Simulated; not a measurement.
The cell is an ordered 4-atom cell of BeSnSb₂ on the wurtzite lattice (P3m1); cell and atoms were relaxed with r2SCAN. The symmetry is P3m1 (No. 156, trigonal); conventional cell a = 4.276 Å, c = 7.163 Å, 28.36 Å³ an atom. Be is surrounded by 4 Sb at 2.51–2.57 Å; Sn is surrounded by 4 Sb at 2.80–2.82 Å; Sb is surrounded by 1 Be at 2.57 Å and 3 Sn at 2.82 Å; Sb is surrounded by 3 Be at 2.51 Å and 1 Sn at 2.80 Å.

```
Be Sn Sb
1.0
     4.27623    0.00000    0.00000
    -2.13812    3.70333    0.00000
     0.00000    0.00000    7.16301
Be Sn Sb
1 1 2
Direct
  0.33333 0.66667 0.97590
  0.66667 0.33333 0.52474
  0.33333 0.66667 0.33418
  0.66667 0.33333 0.91518
```

The questions ask for values computed with a plane-wave code on this geometry. These are computed values for a non-magnetic cell that may be hypothetical; none is a measurement.

Given (12×12×4 mesh): r2SCAN gives a gap of zero: filled and empty bands touch at Γ.

(1) How does the gap change from r2SCAN to LDA (12×12×4)?

(2) How does the gap change from r2SCAN to PBE (12×12×4)?

(3) Estimate the gap with HSE06 on 6×6×4.

(4) Roughly how does the cost of the HSE06 run (6×6×4) compare with r2SCAN's (12×12×4)?

(5) What do these levels agree on?

## Answers

(1) LDA gives no gap: the lowest nominally empty band dips 0.19 eV below the top of the last filled one (its bottom at k = (0, 1/3, 1/4), the top at Γ), so the cell is a metal or semimetal at this level.

(2) With PBE the bands overlap by 0.12 eV (counted from 1, band 23 peaks at Γ and band 24 bottoms out at k = (0, 1/3, 1/4)): no gap.

(3) The HSE06 gap is direct at Γ: 0.13 eV.

(4) About 8 times as much (9 core-minutes against 70 core-seconds, on 2 threads of Arm Neoverse V1 (shared host)).

(5) The levels disagree on the kind of gap: direct with HSE06; zero gap with r2SCAN; no gap with LDA, PBE.

Where an edge lies off the special points, it is a point of the mesh or the k point where a search put PBE's edge or least direct gap, reused for the other functionals, whose own edges may lie a little apart; PBE's own value is read along its path and can be a few hundredths of an eV high.

Coordinates of k points refer to the reciprocal vectors of the primitive cell of the runs.

The meshes of the hybrids are coarse, so their gaps aren't converged to the digits shown.

Run but not listed, since they were read on a mesh alone, on too coarse a mesh, or into states of the vacuum: PBE0.
